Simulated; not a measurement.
# Two states of CoO

```
Co O
1.0
     4.36341    2.18171    2.18171
     2.18171    4.36341    2.18171
     2.18171    2.18171    4.36341
Co O
2 2
Direct
  0.00000 0.00000 0.00000
  0.50000 0.50000 0.50000
  0.25000 0.25000 0.25000
  0.75000 0.75000 0.75000
```

Method: PBE, with U_eff = 6.43 eV on Co d (all-electron-ortho-atomic projectors); PAW, plane waves to 420 eV, 7×7×7 Γ-centred mesh, fermi-dirac occupations (width 0.1 eV), atoms fixed.

State A: Co1 up, Co2 up (collinear spin). State B: Co1 up, Co2 down (collinear spin).

Task: Which state is lower, and how do they differ?

Result: State B is lower by 21.0 meV an atom at zero smearing.

```csv
state,free energy (meV/atom),largest moment in a small sphere (μB),net moment (μB/cell),gap on mesh (eV),pressure (GPa),largest force (eV/Å)
A,21.0,2.68,6.00,1.39,-0.8,0.00
B,0.0,2.65,0.00,2.33,-2.1,0.00
```

Origin: a known structure type with other elements, at an estimated volume, so it need not be a known compound. Caveats: gaps of Fe, Co and Ni magnets come out low on these datasets; an odd or shifted mesh can miss the band edges, so this level's true gap may be smaller.

Timing: two timed runs behind this (inputs of 4 atoms) took 37 s of wall time each, on one thread (processor not recorded). The program was a development build.
